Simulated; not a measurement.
A relaxed cell of BP is given with its symmetry left out. The cell was found from a structure generator's guess, not taken from experiment.

All numbers below come from DFT PBE, scalar-relativistic, plane waves, PAW. Cutoff 420 eV, Γ-centred mesh, Gaussian smearing, no spin polarisation.

```
CELL_PARAMETERS angstrom
3.27894 0.00000 0.00000
-1.63947 2.83964 0.00000
0.00000 0.00000 6.99550
ATOMIC_POSITIONS crystal
B 0.00000 0.50000 0.33333
B 0.50000 0.00000 0.00000
B 0.50000 0.50000 0.66667
P 0.50000 0.50000 0.16667
P 0.00000 0.50000 0.83333
P 0.50000 0.00000 0.50000
```

Formation energies are uncorrected and refer to the elements' standard structures at the same level. The references include black phosphorus.

Question: Find its symmetry and describe it.

Answer: P6_422 (No. 181). Conventional cell: a = 3.279 Å, c = 6.995 Å. B has 4 P at 2.01 Å; P has 4 B at 2.01 Å.

Question: How far does it lie from the elements in energy?

Answer: +0.06 eV/atom. It can't be a ground state, since the elements alone are lower.

Question: Is it a metal?

Answer: It can't be told: by band count a gap of 0.04 eV opens on the 12×12×6 mesh, less than the smearing, so the run treats the cell as a metal.

Question: From what recipe could a structure generator have reached it?

Answer: One such recipe: 4-connected net, two elements alternating (P6_422, No. 181). Other recipes can lead to the same cell.

The last run used a 12×12×6 mesh (in the run's order of axes) for its 6-atom cell and Gaussian smearing of 0.10 eV. The reference form of P is held partly by dispersion forces, which this level lacks. A later test with randomly moved atoms came back to the same energy, though modes that don't fit the test's cell weren't probed. Another cell of BP relaxed alike, in P3_121, lies 0.30 eV/atom lower, so this cell isn't the stable form at this level.

Wall time of the runs, where recorded: PBE single point (6 atoms), 2.1 s; PBE cell relaxation (3 runs, 6 to 12 atoms), 22 to 97 s each. They ran on one thread of Arm Neoverse N1 or Arm Neoverse V1. Launch command: `dft run input.yaml --threads 1 --pin off --max-ram 2560MiB --backend cpu --events-out ev --progress --plain --runs-dir out`. Each time covers all that its run computed. The hosts were shared, so the times are rough. The program was a development build.
